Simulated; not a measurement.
# TiC/SiC/Ag: conductance against the thickness of the layer, part 4 of 6

Wanted: T(E), the conductance and its decay constant for TiC/SiC/Ag. The lower electrode is TiC rock salt(111), the upper one Ag fcc(111); the barrier is SiC wurtzite(0001) (whole bilayers). In the first transport cell, after relaxation, the nearest pair of electrode and barrier is Ti–C at 2.12 Å, along the normal, at the lower face and Ag–Si at 2.85 Å, at a slant, at the upper one. All share a net of side 3.09 Å, which strains the lower electrode by +0.9 %, the upper one by +5.3 % and the barrier by +0.0 %, against typed lattice constants near PBE's. The first steps treat the bulk electrodes alone.

PBE DFT, plane waves, PAW files (the session's first sound run).

So far, transmission at the Fermi level (a spin, zone mean): step 5 (T(E) of the junction) 3.4e-4. Also channels of the lower lead: step 5 0.271.

## (6) Conductance, atomic planes in the barrier 4, gap between the electrodes 7.52 Å

Level of this step: PBE DFT, plane waves, PAW files; ballistic transmission by layer matching between semi-infinite leads.

System of this step: TiC/SiC/Ag. The cell holds 27 atoms: 8 Ti, 9 C, 2 Si and 8 Ag. Cell: a = 3.090 Å, b = 3.090 Å, c = 54.632 Å, α = 90.0°, β = 90.0°, γ = 120.0°. Regions: left electrode, 15 atoms (8 Ti and 7 C); barrier, 4 atoms (2 C and 2 Si); right electrode, 8 atoms (8 Ag). Vacuum lies along c.

The conductance needs T(E) within ten thermal energies of the Fermi level, on steps under 1.5 kT, and a finer mesh (30×30), since the current can rest on few wavevectors.

The input, input.yaml:

```yaml
crystal:
  lattice:
    - [3.09, 0.0, 0.0]
    - [-1.545, 2.6760184977, 0.0]
    - [0.0, 0.0, 54.6318323987]
  atoms:
    - { symbol: Ti, position: [0.33333333, 0.66666667, 0.1281304268] }
    - { symbol: C, position: [0.66666667, 0.33333333, 0.1509140802] }
    - { symbol: Ti, position: [0.0, 0.0, 0.1736977336] }
    - { symbol: C, position: [0.33333333, 0.66666667, 0.1964813871] }
    - { symbol: Ti, position: [0.66666667, 0.33333333, 0.2192650405] }
    - { symbol: C, position: [0.0, 0.0, 0.2420486939] }
    - { symbol: Ti, position: [0.33333333, 0.66666667, 0.2648323473] }
    - { symbol: C, position: [0.66666667, 0.33333333, 0.2876160008] }
    - { symbol: Ti, position: [0.0, 0.0, 0.3103996542] }
    - { symbol: C, position: [0.33333333, 0.66666667, 0.3331833076] }
    - { symbol: Ti, position: [0.66666667, 0.33333333, 0.3559669611] }
    - { symbol: C, position: [0.0, 0.0, 0.3787506145] }
    - { symbol: Ti, position: [0.33333333, 0.66666667, 0.4015342679] }
    - { symbol: C, position: [0.66666667, 0.33333333, 0.4243179214] }
    - { symbol: Ti, position: [0.0, 0.0, 0.4410482886] }
    - { symbol: C, position: [0.0, 0.0, 0.4798324773] }
    - { symbol: Si, position: [0.33333333, 0.66666667, 0.4904106928] }
    - { symbol: C, position: [0.33333333, 0.66666667, 0.5260191434] }
    - { symbol: Si, position: [0.0, 0.0, 0.5378640285] }
    - { symbol: Ag, position: [0.33333333, 0.66666667, 0.5786073387] }
    - { symbol: Ag, position: [0.66666667, 0.33333333, 0.6211618215] }
    - { symbol: Ag, position: [0.0, 0.0, 0.6629464468] }
    - { symbol: Ag, position: [0.33333333, 0.66666667, 0.7047310721] }
    - { symbol: Ag, position: [0.66666667, 0.33333333, 0.7465156974] }
    - { symbol: Ag, position: [0.0, 0.0, 0.7883003227] }
    - { symbol: Ag, position: [0.33333333, 0.66666667, 0.8300849479] }
    - { symbol: Ag, position: [0.66666667, 0.33333333, 0.8718695732] }
kpoints:
  mp_grid: { grid: [12, 12, 1] }
scf:
  occupations: { method: fermi_dirac, width: 0.1 }
  max_iter: 150
hamiltonian:
  xc: pbe
output:
  transmission:
    kmesh: [30, 30]
    e_range: [-0.26, 0.27]
    de: 0.0375
    leads: [[6, 8], [23, 24]]
```

On the command line:

```console
$ dft run input.yaml --threads 4 --pin off --max-ram 12288MiB --backend cpu --events-out ev --progress --plain --runs-dir out
```

Numbers of over 12 decimals in the logs are rounded to 6 here.

The log of the run:

```text
[...]
Crystal: 27 atoms, lattice volume = 451.745 Å³
Basis set: ecut = 420 eV, 8763 PW (Γ)
Bands: 176, of which v1, the nominal top of the filled ones, is band 146 counted from 1 (145 counted from 0)
Symmetry: 6 space group operations
[...]
k-points: 19 of 144 (time reversal used)
[...]
SCF iter   1: F=—  HF=-84262.261925 eV  |F-HF|=—  |Δ(HF+E_count)|=         —  Δρ=1.51e-2  dr2=1.75e2  ethr=1.77e-3  ⟨swp⟩=7.1  Hψ=13057  notcnv=0  defer=20
[...]
SCF iter  10: F=-84261.444284 eV  HF=-84261.444284 eV  |F-HF|=4.24e-8  |Δ(HF+E_count)|=   3.11e-8  Δρ=2.47e-6  dr2=7.66e-8  ethr=3.42e-11  ⟨swp⟩=12.0  Hψ=11127  notcnv=0
SCF 1 converged in 10 iterations: F = -84261.444284 eV  dr2 = 7.66e-8
[...]
transmission: 322 of 3185 steps passed
transmission: 637 of 3185 steps passed
[...]
transmission: 3185 of 3185 steps passed
SCF converged after 10 iterations
Free energy (F): -84261.444284 eV
[...]
Internal energy: -84261.110394 eV  (E = F + TS)
E sigma→0 (E₀):  -84261.277339 eV
Entropy (-TS):   -0.333890 eV (-12.366 meV/atom)
Fermi energy:    10.275820 eV
[...]
--- Band table (eV; the first three rows and the last of 19) ---
  k-point 0: bands = [... 142 lower, 9.7763, 9.7763, 9.9301, 10.2497, 10.4375, 10.5557, 10.5557, 10.8532, ... 26 higher]
  k-point 1: bands = [... 142 lower, 9.5774, 9.6677, 9.8438, 10.0805, 10.2677, 10.3223, 10.4960, 10.6525, ... 26 higher]
  k-point 2: bands = [... 142 lower, 9.2657, 9.4021, 9.5964, 9.8761, 9.9566, 10.0945, 10.2269, 10.5848, ... 26 higher]
  k-point 18: bands = [... 142 lower, 10.5861, 10.5909, 10.9891, 12.1156, 12.1379, 12.1744, 12.5166, 12.5733, ... 26 higher]
--- Transmission ---
  basis      : 73 plane waves across, 35 finite elements along
  points     : 91, standing for a mesh of 30 x 30
  filling    : by the input's occupations and mesh, since the crystals that have channels conduct as metals do. If one of these is a semiconductor, that mesh has misplaced its level
[...]
filled         : 39.3 meV under the level at which it is neutral
    channels       : 3.633333e-1 a spin
    conductance    : 3.3817e14 S/m² at 300 K; may be off by some 0.0 % by where its bands' edges are placed, 10.5 % from the k-mesh, 4.5 % from the distance to neutral
    slowest decay  : 0.0166 /Å at (0.3667, 0.0667)
[...]
filled         : 14.3 meV under the level at which it is neutral
    channels       : 8.777778e-1 a spin
[...]
slowest decay  : 0.2380 /Å at (0.3000, 0.2667)
  junction   : crystal 0 to crystal 1, 16.87 to 38.94 Å
    transmission   : 6.959053e-3 a spin
    conductance    : 6.6484e12 S/m² at 300 K (6.6328e12 on every other point, 6.6801e12 on every other energy)
    error estimate : 0.5 % from the energy spacing and 0.3 % from band edges of the leads and from resonances (wavevectors taken as independent; lower de), 14.7 % from the k-mesh, 28.1 % from the steps of its leads' Hamiltonians or their offsets (lay more layers), 24.8 % from the distance to neutral
    resistance     : 1.4832e-1 Ω µm² beyond half of each lead's own
```

Run time: 2.3 min. Hardware: 4 threads of Arm Neoverse V1, shared host; peak memory 2.4 GiB.

This step gave:

| Property | Result |
| --- | --- |
| free energy | -84261.4443 eV |
| Fermi energy | 10.28 eV |
| transmission at the Fermi level (a spin, zone mean) | 0.006959 |
| channels of the lower lead | 0.3633 |
| channels of the upper lead | 0.8778 |
| potential step in the lower lead | 9.1 meV |
| ballistic conductance of the lower lead | 3.38e14 S/m² |
| potential step in the upper lead | 33.2 meV |
| ballistic conductance of the upper lead | 8.22e14 S/m² |
| junction conductance | 6.65e12 S/m² |
| error estimates by source, in the log's order | 0.5, 0.3, 14.7, 28.1, 24.8 % |
| resistance-area product beyond the leads | 0.1483 Ω um² |

One spin. The transmission, zone mean by energy, zero at the Fermi level:

| energy (eV) | transmission, zone mean |
| --- | --- |
| -0.260 | 0.00237 |
| -0.223 | 0.00286 |
| -0.185 | 0.00382 |
| -0.147 | 0.00433 |
| -0.110 | 0.00452 |
| -0.072 | 0.00456 |
| -0.035 | 0.00547 |
| 0.003 | 0.00696 |
| 0.040 | 0.00861 |
| 0.077 | 0.0106 |
| 0.115 | 0.0130 |
| 0.152 | 0.0158 |
| 0.190 | 0.0193 |
| 0.228 | 0.0248 |
| 0.265 | 0.0346 |

One spin. Open channels, zone mean against energy, zero at the Fermi level:

| energy (eV) | lower lead | upper lead |
| --- | --- | --- |
| -0.260 | 0.373 | 0.844 |
| -0.223 | 0.38 | 0.844 |
| -0.185 | 0.373 | 0.844 |
| -0.147 | 0.353 | 0.858 |
| -0.110 | 0.347 | 0.864 |
| -0.072 | 0.317 | 0.878 |
| -0.035 | 0.33 | 0.878 |
| 0.003 | 0.363 | 0.878 |
| 0.040 | 0.387 | 0.878 |
| 0.077 | 0.387 | 0.878 |
| 0.115 | 0.407 | 0.878 |
| 0.152 | 0.42 | 0.878 |
| 0.190 | 0.42 | 0.878 |
| 0.228 | 0.42 | 0.891 |
| 0.265 | 0.467 | 0.904 |

Transmission over k1 and k2. At 0.0025 eV from the Fermi level.

Values in units of 1e-2, 12 rows by 16 columns, each cell a mean:
```
0.1 0.9 0.6 0.1 0.0 0.0 0.0 0.9 0.7 0.0 0.0 0.0 0.0 0.0 0.0 0.0
0.0 1.1 3.0 2.5 0.3 0.0 0.2 3.2 2.8 0.6 0.0 0.0 0.0 0.0 0.0 0.0
0.0 0.0 1.6 3.6 3.0 0.3 0.0 2.6 4.3 1.6 0.0 0.0 0.0 0.0 0.0 0.0
0.0 0.0 0.0 0.3 2.5 1.1 0.0 0.5 3.1 0.2 0.0 0.0 0.0 0.0 0.0 0.0
0.0 0.2 0.6 0.1 0.0 0.1 0.7 0.8 0.6 0.1 0.0 0.0 0.4 0.4 0.0 0.0
0.1 1.5 3.2 3.5 3.5 0.8 0.8 0.4 0.3 0.7 0.3 3.3 4.0 3.2 1.7 0.3
0.0 0.4 1.4 2.8 2.3 0.7 0.2 0.7 0.4 0.8 0.5 0.5 2.0 2.4 2.1 0.4
0.0 0.0 0.0 0.0 0.0 0.0 0.0 0.1 0.5 0.4 0.3 0.0 0.0 0.0 0.0 0.0
0.0 0.0 0.0 0.0 0.0 0.0 0.0 2.9 4.1 0.2 0.0 3.5 3.0 0.6 0.0 0.0
0.0 0.0 0.0 0.0 0.0 0.0 0.2 3.3 4.1 0.9 0.0 0.3 3.1 3.6 1.5 0.0
0.0 0.0 0.0 0.0 0.0 0.0 0.0 1.0 2.4 1.3 0.0 0.0 0.3 1.9 2.1 0.4
0.0 0.0 0.0 0.0 0.0 0.0 0.0 0.1 0.3 0.0 0.0 0.0 0.0 0.0 0.2 0.2
```
Columns: k1 (b1) from -0.5 to 0.467; rows upwards: k2 (b2) from -0.5 to 0.467.

G = 6.6e12 S/m² (1/G = 0.150 Ω µm²). The largest error estimate is 28 %, from the leads' potential steps. In the worse lead the potential repeats within 33 meV, which the program flags as too much for a lead, so G carries that doubt. By hand, Landauer's formula with T at one energy: G = (e²/h) ΣT / A = 3.874e-5 S × 0.0139 / 8.269 Å² = 6.5e12 S/m², with T summed over both spins. The printed value averages T over the Fermi window and is 1.0 times this.

## (7) Conductance on a fine mesh, 31 atoms

System of this step: TiC/SiC/Ag. The cell holds 31 atoms: 8 Ti, 11 C, 4 Si and 8 Ag. Its edges and angles: a = 3.090 Å, b = 3.090 Å, c = 59.702 Å, α = 90.0°, β = 90.0°, γ = 120.0°. Regions: left electrode, 15 atoms (8 Ti and 7 C); barrier, 8 atoms (4 C and 4 Si); right electrode, 8 atoms (8 Ag). Vacuum lies along c.

Barrier layers are added or taken out in the middle, and the relaxed faces stay.

The input, input.yaml:

```yaml
crystal:
  lattice:
    - [3.09, 0.0, 0.0]
    - [-1.545, 2.6760184977, 0.0]
    - [0.0, 0.0, 59.7023095786]
  atoms:
    - { symbol: Ti, position: [0.33333333, 0.66666667, 0.1172483954] }
    - { symbol: C, position: [0.66666667, 0.33333333, 0.1380970484] }
    - { symbol: Ti, position: [0.0, 0.0, 0.1589457014] }
    - { symbol: C, position: [0.33333333, 0.66666667, 0.1797943544] }
    - { symbol: Ti, position: [0.66666667, 0.33333333, 0.2006430074] }
    - { symbol: C, position: [0.0, 0.0, 0.2214916604] }
    - { symbol: Ti, position: [0.33333333, 0.66666667, 0.2423403134] }
    - { symbol: C, position: [0.66666667, 0.33333333, 0.2631889664] }
    - { symbol: Ti, position: [0.0, 0.0, 0.2840376194] }
    - { symbol: C, position: [0.33333333, 0.66666667, 0.3048862724] }
    - { symbol: Ti, position: [0.66666667, 0.33333333, 0.3257349254] }
    - { symbol: C, position: [0.0, 0.0, 0.3465835784] }
    - { symbol: Ti, position: [0.33333333, 0.66666667, 0.3674322314] }
    - { symbol: C, position: [0.66666667, 0.33333333, 0.3882808844] }
    - { symbol: Ti, position: [0.0, 0.0, 0.4035903528] }
    - { symbol: C, position: [0.0, 0.0, 0.4390806263] }
    - { symbol: Si, position: [0.33333333, 0.66666667, 0.448760441] }
    - { symbol: C, position: [0.33333333, 0.66666667, 0.4813446897] }
    - { symbol: Si, position: [0.0, 0.0, 0.4913350738] }
    - { symbol: C, position: [0.0, 0.0, 0.5237490432] }
    - { symbol: Si, position: [0.33333333, 0.66666667, 0.5338399852] }
    - { symbol: C, position: [0.33333333, 0.66666667, 0.5662740202] }
    - { symbol: Si, position: [0.0, 0.0, 0.5771129271] }
    - { symbol: Ag, position: [0.33333333, 0.66666667, 0.6143959353] }
    - { symbol: Ag, position: [0.66666667, 0.33333333, 0.6533362943] }
    - { symbol: Ag, position: [0.0, 0.0, 0.6915721794] }
    - { symbol: Ag, position: [0.33333333, 0.66666667, 0.7298080644] }
    - { symbol: Ag, position: [0.66666667, 0.33333333, 0.7680439495] }
    - { symbol: Ag, position: [0.0, 0.0, 0.8062798345] }
    - { symbol: Ag, position: [0.33333333, 0.66666667, 0.8445157196] }
    - { symbol: Ag, position: [0.66666667, 0.33333333, 0.8827516046] }
kpoints:
  mp_grid: { grid: [12, 12, 1] }
scf:
  occupations: { method: fermi_dirac, width: 0.1 }
  max_iter: 150
hamiltonian:
  xc: pbe
output:
  transmission:
    kmesh: [30, 30]
    e_range: [-0.26, 0.27]
    de: 0.0375
    leads: [[6, 8], [27, 28]]
```

The log of the run:

```text
[...]
Crystal: 31 atoms, lattice volume = 493.672 Å³
Basis set: ecut = 420 eV, 9619 PW (Γ)
Bands: 185, of which v1, the nominal top of the filled ones, is band 154 counted from 1 (153 counted from 0)
Symmetry: 6 space group operations
[...]
k-points: 19 of 144 (time reversal used)
[...]
SCF iter   1: F=—  HF=-86036.265940 eV  |F-HF|=—  |Δ(HF+E_count)|=         —  Δρ=1.23e-2  dr2=1.72e2  ethr=1.77e-3  ⟨swp⟩=7.8  Hψ=14872  notcnv=0  defer=15
[...]
SCF iter  10: F=-86035.655745 eV  HF=-86035.655745 eV  |F-HF|=4.06e-8  |Δ(HF+E_count)|=   3.34e-8  Δρ=3.14e-6  dr2=9.24e-8  ethr=3.25e-11  ⟨swp⟩=13.4  Hψ=12660  notcnv=0
SCF 1 converged in 10 iterations: F = -86035.655745 eV  dr2 = 9.24e-8
[...]
transmission: 376 of 3731 steps passed
transmission: 753 of 3731 steps passed
[...]
transmission: 3731 of 3731 steps passed
SCF converged after 10 iterations
Free energy (F): -86035.655745 eV
[...]
Internal energy: -86035.322030 eV  (E = F + TS)
E sigma→0 (E₀):  -86035.488888 eV
Entropy (-TS):   -0.333715 eV (-10.765 meV/atom)
Fermi energy:    10.259818 eV
[...]
--- Band table (eV; the first three rows and the last of 19) ---
  k-point 0: bands = [... 150 lower, 9.7589, 9.7589, 9.9141, 10.2181, 10.4211, 10.5373, 10.5373, 10.8379, ... 27 higher]
  k-point 1: bands = [... 150 lower, 9.5873, 9.6519, 9.8268, 10.0647, 10.2516, 10.3057, 10.4459, 10.6337, ... 27 higher]
  k-point 2: bands = [... 150 lower, 9.2528, 9.3883, 9.5808, 9.8603, 9.9415, 10.0262, 10.2064, 10.5678, ... 27 higher]
  k-point 18: bands = [... 150 lower, 10.4469, 10.5749, 11.0171, 11.9121, 12.0982, 12.0996, 12.5079, 12.5538, ... 27 higher]
--- Transmission ---
  basis      : 73 plane waves across, 41 finite elements along
  points     : 91, standing for a mesh of 30 x 30
[...]
filled         : 39.6 meV under the level at which it is neutral
    channels       : 3.633333e-1 a spin
[...]
slowest decay  : 0.0169 /Å at (0.3667, 0.0667)
[...]
filled         : 14.6 meV under the level at which it is neutral
    channels       : 8.777778e-1 a spin
[...]
slowest decay  : 0.2382 /Å at (0.3000, 0.2667)
  junction   : crystal 0 to crystal 1, 16.87 to 44.01 Å
    transmission   : 4.644272e-4 a spin
[...]
resistance     : 2.2334e0 Ω µm² beyond half of each lead's own
```

Elapsed: 2.5 min, on 4 threads; peak memory 2.7 GiB.

This step gave:

```yaml
free_energy: -86035.6557 eV
fermi_energy: 10.26 eV
transmission_at_the_fermi_level_a_spin_zone_mean: 4.64e-4
potential_step_in_the_lower_lead: 8.9 meV
potential_step_in_the_upper_lead: 35.3 meV
junction_conductance: 4.47e11 S/m²
error_estimates_by_source_in_the_log_s_order: 0.6, 0, 14, 27.8, 19.3 %
resistance_area_product_beyond_the_leads: 2.233 Ω um²
```

One spin. Table of transmission, zone mean by energy, zero at the Fermi level:

| energy (eV) | transmission, zone mean |
| --- | --- |
| -0.260 | 3.2e-4 |
| -0.223 | 3.2e-4 |
| -0.185 | 3.4e-4 |
| -0.147 | 3.6e-4 |
| -0.110 | 3.8e-4 |
| -0.072 | 3.6e-4 |
| -0.035 | 3.8e-4 |
| 0.003 | 4.6e-4 |
| 0.040 | 5.6e-4 |
| 0.077 | 6.6e-4 |
| 0.115 | 7.8e-4 |
| 0.152 | 8.9e-4 |
| 0.190 | 0.00104 |
| 0.228 | 0.00127 |
| 0.265 | 0.00170 |

One spin. Open channels, zone mean against energy, zero at the Fermi level:

(Unchanged from step 6.)

Transmission over k1 and k2. At 0.0025 eV from the Fermi level.

Ten even steps from '0' (0.00 × 1e-3) to '9' (3.85 × 1e-3), each cell a mean:
```
003100000000004010000000000000
015753000000038550000000000000
001999400000049990000000000000
000388620000015895000000000000
000013420000001342000000000000
000000000100000010000000000000
000000000100000100000000000000
000000000001010100000000000000
000100000001255120000000010000
013774100001631244000002574310
004898510101230004110202699730
002578620000053102610000258852
000002200000013245310000002200
000000000000000123110000000000
000000000000000000000000000000
000000000000000100000100000000
000000000000013210000002320000
000000000000058740000002676200
000000000000019993000000599800
000000000000006694000000048760
000000000000002150000000000331
000000000000001010000000000000
```
Columns: k1 (b1) from -0.5 to 0.467; rows upwards: k2 (b2) from -0.5 to 0.467.

G = 4.5e11 S/m² (1/G = 2.24 Ω µm²), 0.067 times the step before of this kind. The largest error estimate is 28 %, from the leads' potential steps. In the worse lead the potential repeats within 35 meV, which the program flags as too much for a lead, so G carries that doubt.

## (8) Conductance on a fine mesh, atomic planes in the barrier 12, gap between the electrodes 17.66 Å

System of this step: TiC/SiC/Ag. The cell holds 35 atoms: 8 Ti, 13 C, 6 Si and 8 Ag. Cell: a = 3.090 Å, b = 3.090 Å, c = 64.773 Å, α = 90.0°, β = 90.0°, γ = 120.0°. Regions: left electrode, 15 atoms (8 Ti and 7 C); barrier, 12 atoms (6 C and 6 Si); right electrode, 8 atoms (8 Ag). Vacuum lies along c.

Barrier layers are added or taken out in the middle, and the relaxed faces stay.

The input, input.yaml:

```yaml
crystal:
  lattice:
    - [3.09, 0.0, 0.0]
    - [-1.545, 2.6760184977, 0.0]
    - [0.0, 0.0, 64.7727867585]
  atoms:
    - { symbol: Ti, position: [0.33333333, 0.66666667, 0.1080700762] }
    - { symbol: C, position: [0.66666667, 0.33333333, 0.1272866762] }
    - { symbol: Ti, position: [0.0, 0.0, 0.1465032762] }
    - { symbol: C, position: [0.33333333, 0.66666667, 0.1657198763] }
    - { symbol: Ti, position: [0.66666667, 0.33333333, 0.1849364763] }
    - { symbol: C, position: [0.0, 0.0, 0.2041530763] }
    - { symbol: Ti, position: [0.33333333, 0.66666667, 0.2233696763] }
    - { symbol: C, position: [0.66666667, 0.33333333, 0.2425862764] }
    - { symbol: Ti, position: [0.0, 0.0, 0.2618028764] }
    - { symbol: C, position: [0.33333333, 0.66666667, 0.2810194764] }
    - { symbol: Ti, position: [0.66666667, 0.33333333, 0.3002360764] }
    - { symbol: C, position: [0.0, 0.0, 0.3194526765] }
    - { symbol: Ti, position: [0.33333333, 0.66666667, 0.3386692765] }
    - { symbol: C, position: [0.66666667, 0.33333333, 0.3578858765] }
    - { symbol: Ti, position: [0.0, 0.0, 0.3719969047] }
    - { symbol: C, position: [0.0, 0.0, 0.4047089649] }
    - { symbol: Si, position: [0.33333333, 0.66666667, 0.4136310342] }
    - { symbol: C, position: [0.33333333, 0.66666667, 0.443664556] }
    - { symbol: Si, position: [0.0, 0.0, 0.452872883] }
    - { symbol: C, position: [0.0, 0.0, 0.4827494552] }
    - { symbol: Si, position: [0.33333333, 0.66666667, 0.4920504683] }
    - { symbol: C, position: [0.33333333, 0.66666667, 0.5219455353] }
    - { symbol: Si, position: [0.0, 0.0, 0.5311538623] }
    - { symbol: C, position: [0.0, 0.0, 0.5610304345] }
    - { symbol: Si, position: [0.33333333, 0.66666667, 0.5703314476] }
    - { symbol: C, position: [0.33333333, 0.66666667, 0.6002265146] }
    - { symbol: Si, position: [0.0, 0.0, 0.6102169413] }
    - { symbol: Ag, position: [0.33333333, 0.66666667, 0.6445813991] }
    - { symbol: Ag, position: [0.66666667, 0.33333333, 0.6804734687] }
    - { symbol: Ag, position: [0.0, 0.0, 0.7157162112] }
    - { symbol: Ag, position: [0.33333333, 0.66666667, 0.7509589537] }
    - { symbol: Ag, position: [0.66666667, 0.33333333, 0.7862016963] }
    - { symbol: Ag, position: [0.0, 0.0, 0.8214444388] }
    - { symbol: Ag, position: [0.33333333, 0.66666667, 0.8566871813] }
    - { symbol: Ag, position: [0.66666667, 0.33333333, 0.8919299238] }
kpoints:
  mp_grid: { grid: [12, 12, 1] }
scf:
  occupations: { method: fermi_dirac, width: 0.1 }
  max_iter: 150
hamiltonian:
  xc: pbe
output:
  transmission:
    kmesh: [30, 30]
    e_range: [-0.26, 0.27]
    de: 0.0375
    leads: [[6, 8], [31, 32]]
```

The log of the run:

```text
[...]
Crystal: 35 atoms, lattice volume = 535.600 Å³
Basis set: ecut = 420 eV, 10441 PW (Γ)
Bands: 197, of which v1, the nominal top of the filled ones, is band 162 counted from 1 (161 counted from 0)
Symmetry: 6 space group operations
[...]
k-points: 19 of 144 (time reversal used)
[...]
channels       : 3.633333e-1 a spin
[...]
slowest decay  : 0.0166 /Å at (0.3667, 0.0667)
[...]
filled         : 14.0 meV under the level at which it is neutral
    channels       : 8.777778e-1 a spin
[...]
slowest decay  : 0.2378 /Å at (0.3000, 0.2667)
  junction   : crystal 0 to crystal 1, 16.87 to 49.09 Å
    transmission   : 2.806795e-5 a spin
[...]
resistance     : 3.6560e1 Ω µm² beyond half of each lead's own
[key lines of the parts left out:]
SCF converged after 12 iterations
Free energy (F): -87809.939480 eV
Fermi energy:    10.250249 eV
```

Run time: 3.1 min. Hardware: 4 threads; peak memory 3.1 GiB; 12 min of CPU time.

G = 2.7e10 S/m² (1/G = 36.6 Ω µm²), 0.061 times the step before of this kind. The largest error estimate is 28 %, from the leads' potential steps. In the worse lead the potential repeats within 36 meV, which the program flags as too much for a lead, so G carries that doubt.

[end of part 4 of 6]

[Logs are printed without paths, hosts, clocks, repeated set-up lines and the standing remarks that a program may print on its own settings, such as how far it seeks lower states.]

[Hosts, paths, dates, database ids (printed as entryN), source tags and the programs' standing remarks are cut or masked in the printed files.]
